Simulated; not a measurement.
# BiN: a first pass over candidate cells

The calculation used an electronic-structure code, DFT PBE, scalar-relativistic, plane waves, PAW. The screen uses 420 eV, coarse Γ-centred meshes (up to 0.6 Å⁻¹ on the start cell), Gaussian smearing of 0.15 eV, tolerances of 0.08 eV/Å and 0.8 GPa and 16 steps at most, with the symmetry of each start kept. No spin polarisation. Energies are free energies per atom, good to about 0.1 eV/atom between metallic cells, end volumes are rough, and groups of ends are read at 0.1 Å.

The candidates are structure types from databases with the species swapped and random cells on Wyckoff sites, with guessed sizes.

| # | made from | sites | V start (Å³/atom) |
| --- | --- | --- | --- |
| 1 | random sites (P-1) | Bi 1d; N 1e | 22.7 |
| 2 | random sites (Cmmm) | Bi 2d; N 2a | 23.8 |
| 3 | CuO cell (Cccm) | Bi 4f; N 4b | 20.9 |
| 4 | random sites (I4/mmm) | Bi 4e; N 2a, 2b | 20.4 |
| 5 | CoO cell (I4/mmm) | Bi 2a; N 2b | 20.3 |
| 6 | CaO cell (Fm-3m) | Bi 4a; N 4b | 18.3 |
| 7 | random sites (P6_3/mmc) | Bi 2a, 2b; N 4f | 22.2 |
| 8 | random sites (Pmm2) | Bi 1c; N 1d | 24.5 |
| 9 | random sites (P6/mmm) | Bi 4h; N 1b, 3f | 21.6 |
| 10 | HgCl cell (I4/mmm) | Bi 4e; N 4e | 21.0 |
| 11 | random sites (P4/mmm) | Bi 2h; N 2e | 20.0 |
| 12 | LaAg cell (Pm-3m) | Bi 1a; N 1b | 22.3 |
| 13 | random sites (Pc) | Bi 2a; N 2a | 21.3 |
| 14 | random sites (P4mm) | Bi 2c, 1b, 1b; N 4e | 22.2 |
| 15 | CuBr cell (P4/nmm) | Bi 2a; N 2c | 19.7 |
| 16 | random sites (Fd-3m) | Bi 8b; N 8a | 24.5 |
| 17 | AuSe cell (C2/m) | Bi 4i; N 2d, 2a | 19.7 |
| 18 | BN cell (P6_3/mmc) | Bi 2c; N 2d | 20.8 |
| 19 | random sites (P6/mmm) | Bi 1b; N 1a | 24.7 |
| 20 | LiAl cell (Fd-3m) | Bi 8a; N 8b | 24.4 |
| 21 | InSb cell (Pmm2) | Bi 1a; N 1b | 18.7 |
| 22 | random sites (P-62m) | Bi 3g; N 2c, 1a | 25.3 |
| 23 | HBr cell (Fmmm) | Bi 4b; N 4a | 23.3 |
| 24 | random sites (Cmmm) | Bi 2b; N 2a | 22.7 |

Q: Which candidates end lowest after the short relaxation, and how do the others rank?

A: The lowest end, though stopped early, has space group P4mm (No. 99) and 28.7 Å³/atom; only candidate 14 reaches it. The lowest start before relaxing, candidate 6, ends 0.18 eV/atom higher, so unrelaxed energies would have misled.

| # | E start (eV/atom) | E end (eV/atom) | end group | V end (Å³/atom) | finished | same end as |
| --- | --- | --- | --- | --- | --- | --- |
| 14 | 2.47 | 0.00 | P4mm | 28.7 | stopped early | - |
| 10 | 1.77 | 0.11 | I4/mmm | 21.6 | yes | - |
| 23 | 0.69 | 0.15 | Fm-3m | 16.9 | yes | - |
| 13 | 2.12 | 0.16 | Pc | 17.1 | stopped early | - |
| 6 | 0.22 | 0.18 | Fm-3m | 17.0 | yes | 23 |
| 5 | 0.37 | 0.18 | Fm-3m | 17.0 | yes | 23 |
| 17 | 0.54 | 0.19 | Fm-3m | 17.0 | yes | 23 |
| 18 | 2.63 | 0.35 | P6_3/mmc | 20.6 | yes | - |
| 7 | 2.44 | 0.38 | P6_3/mmc | 17.2 | yes | - |
| 3 | 0.44 | 0.41 | Cccm | 19.6 | yes | - |
| 22 | 4.44 | 0.48 | P-6m2 | 16.0 | stopped early | - |
| 24 | 1.67 | 0.55 | Cmmm | 20.3 | yes | - |
| 8 | 1.03 | 0.58 | Pmm2 | 22.8 | yes | - |
| 15 | 2.62 | 0.58 | P4/nmm | 20.4 | yes | - |
| 1 | 1.50 | 0.59 | P-1 | 20.0 | stopped early | - |
| 21 | 2.20 | 0.60 | P4/mmm | 18.9 | yes | - |
| 11 | 1.05 | 0.85 | P4/mmm | 23.2 | yes | - |
| 12 | 1.28 | 0.87 | Pm-3m | 16.1 | yes | - |
| 9 | 2.14 | 0.97 | P6/mmm | 24.0 | yes | - |
| 19 | 1.88 | 1.10 | P6/mmm | 30.2 | yes | - |
| 4 | 2.83 | 1.14 | P4/mmm | 28.0 | yes | - |
| 2 | 1.54 | 1.29 | Cmmm | 23.7 | yes | - |
| 20 | 2.00 | 1.77 | Fd-3m | 18.9 | yes | - |
| 16 | 2.01 | 1.77 | Fd-3m | 19.0 | yes | 20 |

Energies count from the lowest end; groups are read at 0.1 Å. Cells stopped early, at the step cap or the time limit, are upper bounds. Ends are matched loosely, so a merged end can be a slightly distorted copy, and ends listed apart can be strained forms of one structure.

Weakly bound directions are ill-defined at this level, which has no dispersion term (I4/mmm), and this can change margins and order among such cells. These runs have no spin–orbit coupling, which can matter for Bi. The runs shown took about 9.5 CPU minutes on Arm Neoverse V1, a shared host. Some types were kept out of the candidates beforehand, so the set may lack a known form.
